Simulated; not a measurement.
# Fe₃N: from a trial structure to a relaxed crystal

Level of theory: DFT PBE, scalar-relativistic, plane waves, PAW. Cutoff 420 eV, Γ-centred k mesh, Gaussian smearing, collinear spin, first started from parallel moments.

The start puts Fe₃N on the Cu3Au (L1_2) structure type (Pm-3m, No. 221), with N in place of Au, Fe in place of Cu, at a guessed volume.

```yaml
crystal:
  lattice:
    - [3.38070, 0.00000, 0.00000]
    - [0.00000, 3.38070, 0.00000]
    - [0.00000, 0.00000, 3.38070]
  atoms:
    - { symbol: Fe, position: [0.00000, 0.50000, 0.50000] }
    - { symbol: Fe, position: [0.50000, 0.00000, 0.50000] }
    - { symbol: Fe, position: [0.50000, 0.50000, 0.00000] }
    - { symbol: N, position: [0.00000, 0.00000, 0.00000] }
```

Cell and atoms relax at zero pressure; the relaxation can't lower the symmetry of the start. After a coarse first stage the cell is made exact in the group found at 0.06 Å.

The zero of energy is the elements' standard structures at the same level (N₂ as a molecule); no fitted shifts are applied.

Describe the relaxed structure.

It keeps Pm-3m (No. 221). The result has the Cu3Au (L1_2) structure. Conventional cell: a = 3.499 Å. Fe has 4 N at 2.47 Å and 8 Fe at 2.47 Å; around N lie 12 Fe at 2.47 Å.

Space group Pm-3m (No. 221). a = 3.499 Å, b = 3.499 Å, c = 3.499 Å, α = 90.00°, β = 90.00°, γ = 90.00°
```csv
atom,site,symmetry,x,y,z
Fe,3c,4/mm.m,0.0000,0.5000,0.5000
N,1a,m-3m,0.0000,0.0000,0.0000
```

What are its volume, energy, gap and moment?

The volume per atom is 10.71 Å³ and the density is 7.04 g/cm³. The energy over the elements is 0.84 eV/atom and the gap on the 14×14×14 mesh is 0 eV (a metal). The net moment per atom is 2.24 μB and the largest site moment is 2.84 μB.

The final run used a 14×14×14 mesh on its 4-atom cell and 0.10 eV smearing. For metals, differences of a few meV/atom aren't resolved. Symmetry constrained the relaxation, so the result can be a saddle point. The steps took of the order of 60 core-seconds in all.

Cost: 3 runs of about 1.1 core-minutes in all, on Intel Xeon 6975P-C (Granite Rapids) (shared hosts).